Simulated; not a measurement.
## Relaxing cadmium (dhcp)

Level of theory: DFT, PBE, plane waves (420 eV) with PAW, scalar-relativistic.

k-point mesh 12×12×3, Fermi-Dirac smearing 0.1 eV, no spin polarisation. Cell and atoms relax.

Starting structure:

```
CELL_PARAMETERS angstrom
3.12529 0.00000 0.00000
-1.56265 2.70658 0.00000
0.00000 0.00000 10.20721
ATOMIC_POSITIONS crystal
Cd 0.00000 0.00000 0.00000
Cd 0.00000 0.00000 0.50000
Cd 0.33333 0.66667 0.25000
Cd 0.66667 0.33333 0.75000
```

Problem. The pressure at the start is 2.6 GPa. By how much does the volume change?

Solution. From 21.59 to 22.80 Å³ per atom, 5.6 %. The final cell has a = 3.206 Å, c = 10.244 Å (c/a = 3.195).

Problem. How much energy does the relaxation gain?

Solution. 9.7 meV per atom.

The PBE relaxation behind this (4 atoms in its input) took 95 s of wall time on one thread (processor not recorded). The program was a development build.
